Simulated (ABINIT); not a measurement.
CaF2:

```
Ca F
1.0
     3.58553    0.00000    0.00000
    -1.79277    3.10516    0.00000
     0.00000    0.00000    4.30609
Ca F
1 2
Cartesian
  0.0000 0.0000 0.0000
  0.0000 2.0701 3.3442
  1.7928 1.0350 0.9619
```

The cell was built by a generator and needn't be a form met in nature.

```yaml
Program: ABINIT 10.8.3 (patched build)
Task: single point
Functional: PBE
Potentials_or_basis: JTH PAW PBE v2.0
Cutoff: 626 eV
k_mesh: 9 × 9 × 6
Occupations: fermi-dirac, width 0.05 eV
Spin: no spin polarisation
```

On this cell: pressure 1.3 GPa; largest force 0.009 eV/Å; band gap on the k mesh 6.58 eV, direct.

The same run follows on a disturbed copy (atoms moved at random, drawn with an rms of 0.05 Å):

```
CELL_PARAMETERS angstrom
3.58553 0.00000 0.00000
-1.79277 3.10516 0.00000
0.00000 0.00000 4.30609
ATOMIC_POSITIONS crystal
Ca 0.99202 0.99444 0.00092
F 0.33000 0.64943 0.77178
F 0.67113 0.34643 0.22384
```

**Question.** What changes?

**Answer.** The energy moves by +5.7 meV/atom; pressure 1.0 GPa; largest force 0.315 eV/Å; band gap on the k mesh 6.57 eV, direct.

Forces in eV/Å, atoms in the order of the input:
```
Ca   0.117  0.094 -0.066
F   -0.127  0.219  0.098
F    0.010 -0.313 -0.032
```

Stress tensor (GPa, compression positive):
```
 0.46  0.12  0.41
 0.12  1.53 -1.61
 0.41 -1.61  1.11
```

Caveats: an odd mesh through Γ misses points on the zone boundary, where band edges often lie.

Timing: of two timed runs behind this (PBE single point; inputs of 3 atoms), the shorter took 2 min of wall time and the longer 4.2 min, on one thread of Arm Neoverse V1. Launch command: `abinit run.abi > log 2>&1`. The hosts were shared with other jobs.
